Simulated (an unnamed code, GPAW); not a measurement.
# SiSnHF with GLLB-SC from a Python script

These are simulated results from GPAW 26.7.0, not measurements. The cell was built from a prototype and was relaxed with r2SCAN in plane waves (unnamed code). It may be hypothetical. It is a single sheet, repeated along a and b, with vacuum along c. All runs are without spin polarisation.

The sheet's in-plane cell has a = 4.353 Å, b = 4.353 Å (γ = 120.0°), and its outermost atoms lie 4.09 Å apart along the normal. Si has 1 H at 1.50 Å and 3 Sn at 2.60 Å; Sn has 1 F at 1.92 Å and 3 Si at 2.60 Å; H has 1 Si at 1.50 Å and 6 H at 4.35 Å; F has 1 Sn at 1.92 Å.

GLLB-SC is a model potential. Its fundamental gap is the Kohn-Sham gap plus a derivative discontinuity, which the script evaluates at the band edges among the listed k points. Its total energy isn't variational and serves nothing here.

Input script:

```python
import json
from ase import Atoms
from gpaw import GPAW, PW, FermiDirac

atoms = Atoms(['Si', 'Sn', 'H', 'F'],
              cell=[[4.353261, -0.0, -0.0], [-2.17663, 3.770034, 0.0], [-0.0, 0.0, 31.805467]],
              scaled_positions=[[0.333333, 0.666667, 0.325254], [0.666667, 0.333333, 0.304097], [0.333333, 0.666667, 0.372356], [0.666667, 0.333333, 0.243828]],
              pbc=True)
calc = GPAW(mode=PW(400), xc='GLLBSC', kpts={'size': (6, 6, 1), 'gamma': True},
            occupations=FermiDirac(0.02), maxiter=100, legacy_gpaw=True, txt='gpaw.txt')
atoms.calc = calc
res = {'energy': atoms.get_potential_energy(force_consistent=True)}
res['electrons'] = calc.get_number_of_electrons()
res['k'] = calc.get_ibz_k_points().tolist()
res['levels'] = [calc.get_eigenvalues(kpt=i).tolist() for i in range(len(res['k']))]
points = [[0.0, 0.0, 0.0], [0.5, 0.0, 0.0], [0.333333, 0.333333, 0.0]]
bands = calc.fixed_density(kpts=points, symmetry='off', nbands=round(res['electrons']) // 2 + 6, convergence={'bands': -2}, txt='bands.txt')
res['points'] = [bands.get_eigenvalues(kpt=i).tolist() for i in range(len(points))]
homo, lumo = bands.get_homo_lumo()
potential = calc.hamiltonian.xc.response.calculate_discontinuity_potential(homo, lumo)
res['discontinuity'] = bands.hamiltonian.xc.response.calculate_discontinuity(potential)
json.dump(res, open('results.json', 'w'))
print('free energy (eV):', round(res['energy'], 5))
```

Command: `python run.py`.

The log gpaw.txt, trimmed of paths, versions and times, then the last line on the terminal. An iter line gives the energy in eV and the logarithms of the changes of orbitals (plane waves alone) and density (c: converged):

```
___ ___ ___ _ _ _
 |   |   |_  | | | |

 | | | | | . | | | |

 |__ |  _|___|_____|  26.7.0
 |___|_|

Input parameters:
  kpts: {gamma: True,
         size: (6, 6, 1)}
  maxiter: 100
  mode: {ecut: 400.0,
         name: pw}
  occupations: {fixmagmom: False,
                name: fermi-dirac,
                width: 0.02}
  xc: GLLBSC

System changes: positions, numbers, cell, pbc, initial_charges, initial_magmoms

Initialize ...

species:
  Si:
    name:    Silicon
    Z:       14.0
    valence: 4
    core:    10
    charge:  0.0  # [|e|]
    compensation charges:
      type: gauss
      rc: 0.33  # [Å]
      lmax: 2
    cutoffs:
      filter: 1.86  # [Å]
      core: 2.06  # [Å]
    projectors
    | kind |    occ | energy [eV] | rcut [Å] |

    |------|--------|-------------|----------|

    |   3s |  2.000 |     -12.033 |    1.058 |

    |   3p |  2.000 |      -5.571 |    1.058 |

    |    s |        |      15.179 |    1.058 |

    |    p |        |      21.640 |    1.058 |

    |    d |        |       0.000 |    1.058 |

    Using partial waves for Si as LCAO basis

  Sn:
    name:    Tin
    Z:       50.0
    valence: 14
    core:    36
    charge:  0.0  # [|e|]
    compensation charges:
      type: gauss
      rc: 0.38  # [Å]
      lmax: 2
    cutoffs:
      filter: 2.23  # [Å]
      core: 2.35  # [Å]
    projectors
    | kind |    occ | energy [eV] | rcut [Å] |

    |------|--------|-------------|----------|

    |   5s |  2.000 |     -11.581 |    1.201 |

    |   5p |  2.000 |      -5.035 |    1.270 |

    |   4d | 10.000 |     -27.256 |    1.185 |

    |    s |        |      15.630 |    1.201 |

    |    p |        |      22.176 |    1.270 |

    |    d |        |      -0.045 |    1.185 |

    Using partial waves for Sn as LCAO basis

  H:
    name:    Hydrogen
    Z:       1.0
    valence: 1
    core:    0
    charge:  0.0  # [|e|]
    compensation charges:
      type: gauss
      rc: 0.15  # [Å]
      lmax: 2
    cutoffs:
      filter: 0.85  # [Å]
      core: 0.53  # [Å]
    projectors
    | kind |    occ | energy [eV] | rcut [Å] |

    |------|--------|-------------|----------|

    |   1s |  1.000 |     -10.450 |    0.476 |

    |    s |        |      16.761 |    0.476 |

    |    p |        |       0.000 |    0.476 |

    Using partial waves for H as LCAO basis

  F:
    name:    Fluorine
    Z:       9.0
    valence: 7
    core:    2
    charge:  0.0  # [|e|]
    compensation charges:
      type: gauss
      rc: 0.20  # [Å]
      lmax: 2
    cutoffs:
      filter: 1.14  # [Å]
      core: 0.74  # [Å]
    projectors
    | kind |    occ | energy [eV] | rcut [Å] |

    |------|--------|-------------|----------|

    |   2s |  2.000 |     -36.122 |    0.635 |

    |   2p |  5.000 |     -16.598 |    0.635 |

    |    s |        |      -8.911 |    0.635 |

    |    p |        |      10.613 |    0.635 |

    |    d |        |       0.000 |    0.635 |

    Using partial waves for F as LCAO basis

Reference energy: -178524.618674  # eV

Spin-paired calculation

Convergence criteria:
 Maximum [total energy] change in last 3 cyles: 0.0005 eV / valence electron
 Maximum integral of absolute [dens]ity change: 0.0001 electrons / valence electron
[... 1 lines left out ...]
 Maximum number of scf [iter]ations: 100
 (Square brackets indicate name in SCF output, whereas a 'c' in
 the SCF output indicates the quantity has converged.)

Symmetries present (total): 1

  ( 1  0  0)
  ( 0  1  0)
  ( 0  0  1)

36 k-points: 6 x 6 x 1 Monkhorst-Pack grid + [1/12,1/12,0.000000]
20 k-points in the irreducible part of the Brillouin zone
       k-points in crystal coordinates                weights
   0:     0.00000000    0.00000000    0.00000000          1/36
   1:     0.00000000    0.16666667    0.00000000          2/36
   2:     0.00000000    0.33333333    0.00000000          2/36
   3:     0.00000000    0.50000000    0.00000000          1/36
   4:     0.16666667   -0.33333333    0.00000000          2/36
   5:     0.16666667   -0.16666667    0.00000000          2/36
   6:     0.16666667    0.00000000    0.00000000          2/36
   7:     0.16666667    0.16666667    0.00000000          2/36
   8:     0.16666667    0.33333333    0.00000000          2/36
   9:     0.16666667    0.50000000    0.00000000          2/36
          ...
  19:     0.50000000    0.50000000    0.00000000          1/36

Wave functions: Plane wave expansion
  Cutoff energy: 400.000 eV
  Number of coefficients (min, max): 9445, 9561
  Pulay-stress correction: 0.000000 eV/Ang^3 (de/decut=0.000000)
  Using FFTW library
  ScaLapack parameters: grid=1x1, blocksize=None
  Wavefunction extrapolation:
    Improved wavefunction reuse through dual PAW basis

Occupation numbers: Fermi-Dirac:
  width: 0.0200  # eV

Eigensolver
   Davidson(niter=2)

Densities:
  Coarse grid: 21*21*147 grid
  Fine grid: 42*42*294 grid
  Total Charge: 0.000000

Density mixing:
  Method: separate
  Backend: msr1
  Linear mixing parameter: 0.05
  old densities: 10
  Width of damping distribution: 1.1
  Damping of long wavelength oscillations: 20

Hamiltonian:
  XC and Coulomb potentials evaluated on a 42*42*294 grid
  Using the GLLBSC Exchange-Correlation functional
  External potential:
    NoExternalPotential

XC parameters: GLLBSC functional being used consists of
  -----------------------------------------------------------------------
  | Weight | Module     | Description                                   |

  -----------------------------------------------------------------------
  |  1.000 | SCREENING  | GGA_X_PBE_SOL with 2 nearest neighbor stencil |

  |  1.000 | RESPONSE   | eps=0.0500 eV                                 |

  |  1.000 | XC         | GGA_C_PBE_SOL with 2 nearest neighbor stencil |

  -----------------------------------------------------------------------

Total number of cores used: 1

Number of atoms: 4
Number of atomic orbitals: 18
Number of bands in calculation: 18
Number of valence electrons: 26
Bands to converge: occupied

... initialized

Initializing position-dependent things.

Density initialized from atomic densities
Creating initial wave functions:
  18 bands from LCAO basis set
Positions:
   0 Si    -0.000002    2.513357   10.344855    ( 0.0000,  0.0000,  0.0000)
   1 Sn     2.176633    1.256677    9.671947    ( 0.0000,  0.0000,  0.0000)
   2 H     -0.000002    2.513357   11.842956    ( 0.0000,  0.0000,  0.0000)
   3 F      2.176633    1.256677    7.755063    ( 0.0000,  0.0000,  0.0000)

Unit cell:
           periodic     x           y           z      points  spacing
  1. axis:    yes    4.353261   -0.000000   -0.000000    21     0.1795
  2. axis:    yes   -2.176630    3.770034    0.000000    21     0.1795
  3. axis:    yes   -0.000000    0.000000   31.805467   147     0.2164

  Lengths:   4.353261   4.353260  31.805467
  Angles:   90.000000  90.000000 119.999998

Effective grid spacing dv^(1/3) = 0.2004

iter:   1   -20.711169
iter:   2   -19.149053   -0.73  -0.98
iter:   3   -17.791033   -1.26  -1.01
iter:   4   -16.527544   -1.08  -1.17
iter:   5   -16.558787   -2.30  -1.46
iter:   6   -16.190363   -2.35  -1.63
iter:   7   -16.268245   -3.19  -1.74
iter:   8   -16.173281   -2.90  -1.84
iter:   9   -16.209000   -3.33  -2.04
iter:  10   -16.182660   -3.77  -2.32
iter:  11   -16.157889   -3.75  -2.38
iter:  12   -16.170061   -4.47  -2.86
iter:  13   -16.161592c  -4.73  -3.26
iter:  14   -16.162790c  -5.53  -3.70
iter:  15   -16.161048c  -5.60  -3.95
iter:  16   -16.162430c  -6.35  -3.96
iter:  17   -16.162224c  -6.87  -4.85c
iter:  18   -16.162455c  -7.31  -4.77c
iter:  19   -16.162385c  -7.73c -5.01c

Converged after 19 iterations.

Energy contributions relative to reference atoms: (reference = -178524.618674)

Kinetic:        +35.685624
Potential:      -31.321174
External:        +0.000000
XC:             -20.729207
Entropy (-ST):   -0.000000
Local:           +0.202372
SIC:             +0.000000
--------------------------
Free energy:    -16.162385
Extrapolated:   -16.162385

GLLBSC response reference energy: -5.82000 eV (from HOMO)

Showing only first 2 kpts
 Kpt  Band  Eigenvalues  Occupancy
  0    11     -5.82049    2.00000
  0    12     -5.82040    2.00000
  0    13     -4.54210    0.00000
  0    14     -2.11335    0.00000

  1    11     -7.36741    2.00000
  1    12     -6.22285    2.00000
  1    13     -3.47809    0.00000
  1    14     -2.19375    0.00000

Fermi level: -4.93848

Gap: 1.278 eV
Transition (v -> c):
  (s=0, k=0, n=12, [0.00, 0.00, 0.00]) -> (s=0, k=0, n=13, [0.00, 0.00, 0.00])
No difference between direct/indirect transitions

free energy (eV): -16.16239
```

The gap in the log is over the mesh alone; results.json adds the listed points. GLLB-SC gives a gap of 1.84 eV (1.278 eV Kohn-Sham over the listed points plus 0.557 eV discontinuity). On the same cell, plane-wave PBE (unnamed code, 12×12×1 k points and the special points) gives a gap of 0.95 eV and r2SCAN a gap of 1.21 eV; on shared hosts these took about 30 and 66 core-seconds on the 4-atom cell. Spin-orbit coupling, left out in all these runs, can cut or reorder the gap by tenths of an eV, up to about 1 eV with Pb or Bi.

No spin-orbit coupling is included; it can move band edges with weight on the heavy atoms by tenths of an eV.
